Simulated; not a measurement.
# ZrO2: the band gap up the ladder of functionals

The task here is to estimate one member of a computed series from the others.

Program: an electronic-structure code. PAW datasets, plane waves. No spin polarisation and no zero-point or thermal motion.

## The system as given

The cell was relaxed beforehand with r2SCAN.

It is cubic, Fm-3m (No. 225); a = 5.089 Å in the conventional setting, 10.99 Å³ an atom. Zr has 8 O at 2.20 Å; O has 4 Zr at 2.20 Å.

As a file:

```
Zr O
1.0
     0.00000    2.54471    2.54471
     2.54471    0.00000    2.54471
     2.54471    2.54471    0.00000
Zr O
1 2
Cartesian
  0.0000 0.0000 0.0000
  1.2724 1.2724 1.2724
  3.8171 3.8171 3.8171
```

Set-up of the first run:

input.yaml reads:

```yaml
crystal:
  lattice:
    - [0.0, 2.5447135782, 2.5447135782]
    - [2.5447135782, 0.0, 2.5447135782]
    - [2.5447135782, 2.5447135782, 0.0]
  atoms:
    - { symbol: Zr, position: [0.0, 0.0, 0.0] }
    - { symbol: O, position: [0.25, 0.25, 0.25] }
    - { symbol: O, position: [0.75, 0.75, 0.75] }
kpoints:
  mp_grid: { grid: [8, 8, 8] }
  band_path:
    path:
      - [[0.0, 0.0, 0.0], [0.5, -2.87835824046e-35, 0.5], [0.625, 0.25, 0.625]]
      - [[0.375, 0.375, 0.75], [0.0, 0.0, 0.0], [0.5, 0.5, 0.5], [0.5, 0.25, 0.75], [0.5, -2.87835824046e-35, 0.5]]
    npoints: 10
hamiltonian:
  xc: pbe
scf:
  occupations: { method: fermi_dirac, width: 0.02 }
  n_extra_bands: 4
output:
  forces: true
  stress: true
  eigenvalues: true
  write_density: true
  write_potential: true
  elf: true
  volumetric_format: npy
```

Launch:

```bash
$ dft run input.yaml --threads 2 --pin off --max-ram 2211MiB --backend cpu --events-out ev --progress --plain --runs-dir out
```

Among the steps run: Band structure with PBE; r2SCAN at the same geometry; HSE06 at the same geometry; PBE+SOC; One-shot GW from PBE; PBE0.

One table of the session follows, with a row left open; its other results are not shown here.

```
                    level  gap (eV)
                      PBE      3.36
                   r2SCAN      3.89
                    HSE06      4.98
                  PBE+SOC      3.36
G0W0@PBE (98 empty bands)      4.70
                     PBE0         ?
```

**Question.** Estimate the row for PBE0.

The run gave: gap (eV): 5.73. In the column «gap (eV)» it is the highest.

Meshes: PBE 8×8×8, r2SCAN 8×8×8, HSE06 6×6×6, PBE+SOC 8×8×8, PBE0 6×6×6

In words: The gap runs from 3.36 eV (PBE) to 5.73 eV (PBE0). Against G0W0@PBE, PBE is short by 1.34 eV, at 72 % of it, and r2SCAN 83 %. PBE0 lies 0.75 eV above HSE06, which differs from it by screening the long-range exchange. No extrapolation in bands, cutoff or mesh was made for G0W0.

Caveats from the session: Warnings in the runs' records: stress exchange threshold loose, stress scf threshold loose.

Run times: 6 timed runs behind this (inputs of 3 atoms) took 1.2 to 54 s of wall time each (median 19 s), on 2 threads of Arm Neoverse V1. Of these: PBE band structure, 1.2 s; r2SCAN single point, 2.4 s; HSE06 single point, 50 s; PBE0 single point, 54 s. The times give a sense of scale, and aren't a controlled comparison. The hosts were shared, and the program was a development build.
